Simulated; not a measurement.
Level of theory: DFT PBE, scalar-relativistic, plane waves, PAW. Settings: cutoff 420 eV, Γ-centred meshes spaced at most about 0.3 Å⁻¹, and about 0.25 Å⁻¹ or finer for metals (2π included), Gaussian smearing. No spin polarisation.

All energies are static (0 K, no zero-point motion).

Question: Order these relaxed structures of Be2Zn3Te3 by energy, lowest first, with the energy over the lowest of them.
A.

```
Be Zn Te
1.0
     4.07920    0.00000    0.00000
     0.00000    4.07920    0.00000
     0.00000    0.00000   12.11216
Be Zn Te
2 3 3
Cartesian
  2.0396 0.0000 10.7188
  0.0000 2.0396 1.3934
  0.0000 2.0396 7.6004
  0.0000 0.0000 6.0561
  2.0396 0.0000 4.5118
  2.0396 2.0396 9.3503
  0.0000 0.0000 0.0000
  2.0396 2.0396 2.7619
```

B.

```
Be Zn Te
1.0
     2.69979   -4.09429    0.00000
     2.69979    4.09429    0.00000
     0.00000    0.00000   10.53724
Be Zn Te
2 3 3
Cartesian
  1.6227 0.0000 5.2686
  3.7769 0.0000 5.2686
  2.6998 2.0695 5.2686
  2.6998 -2.0695 5.2686
  2.6998 0.0000 0.0000
  0.0000 0.0000 7.1801
  0.0000 0.0000 3.3572
  0.0000 0.0000 0.0000
```

C.

```
Be Zn Te
1.0
     4.08054    0.00000    0.00000
    -2.04027    3.53385    0.00000
     0.00000    0.00000   12.75907
Be Zn Te
2 3 3
Direct
  0.33333 0.66667 0.42430
  0.00000 0.00000 0.17083
  0.66667 0.33333 0.69696
  0.33333 0.66667 0.86258
  0.00000 0.00000 0.75791
  0.33333 0.66667 0.23082
  0.00000 0.00000 0.97626
  0.66667 0.33333 0.48535
```

Answer: C (0 meV/atom), A (71 meV/atom), B (255 meV/atom). Forms: C P3m1; A P-4m2; B Cmmm. Counting Te atoms around Be and Zn (those within 1.25 times the shortest such distance or 1.15 times the sum of covalent radii; the shortest distance is added where it is long for a bond; a slash parts the counts of unlike sites): C has Be 4, Zn 1/3; A has Be 4, Zn 2/8 from 4.4 Å; B has Be 2, Zn 2. All come from invented guesses.

These runs have no spin–orbit coupling, which can matter for Te. Cells relaxed within their symmetry can be saddle points. Some types were kept out of the candidates beforehand, so the set may lack a known form.
